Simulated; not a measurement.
# What DFT gives for KReF$_{6}$

```
F Re K
1.0
     3.66548    2.11627    2.40477
    -3.66548    2.11627    2.40477
     0.00000   -4.23253    2.40477
F Re K
6 1 1
Direct
  0.26900 0.26900 0.91800
  0.91800 0.26900 0.26900
  0.26900 0.91800 0.26900
  0.73100 0.73100 0.08200
  0.08200 0.73100 0.73100
  0.73100 0.08200 0.73100
  0.00000 0.00000 0.00000
  0.50000 0.50000 0.50000
```

Method: PBE, no spin polarisation; PAW, plane waves to 420 eV, 7×7×7 Γ-centred mesh, fermi-dirac occupations (width 0.1 eV), atoms fixed.

Q: How is the charge shared?

A: Bader charges in e: K +0.92, Re +2.82, F -0.62. In the mean Re gives up most and F takes most.

Q: What does the stress say?

A: The pressure is 14.0 GPa (compression positive), so with the atoms held at these fractions the cell would first expand; the forces are large, so a full relaxation may end otherwise.

Q: Which atom feels the largest force, and which way?

A: The largest is on F1 (and as large on other atoms): 1.90 eV/Å, components (0.00, 1.55, 1.10). It makes 179° with the line to a nearest neighbour, Re7 at 1.85 Å, pointing away from it.

Q: What do density and ELF say about some of the short contacts?

A: F–Re at 1.85 Å: least valence density 1.13 e/Å³ and ELF 0.21 there. K–F at 2.75 Å: least valence density 0.08 e/Å³ and ELF 0.02 there. Both are smooth PAW fields, read partly inside the augmentation spheres.

Q: Metal or insulator?

A: It is a metal on this mesh, though the bands barely overlap, with about 12 states/eV a cell as the mean within 0.25 eV of the Fermi level, mostly Re d (67 %) and F p (31 %).

Origin: a known structure type with other elements, at an estimated volume, so it need not be a known compound. Caveats: many states at the Fermi level without spin polarisation, so a magnetic state may lie lower; the Fermi level lies in a narrow band between gaps, which spin or distortion may split; correlation that this level lacks may open a gap in such a compound; atoms or cell far from equilibrium.

Timing: the run behind this (8 atoms in its input) needed 76 s of wall time on one thread (processor not recorded). The program was a development build.
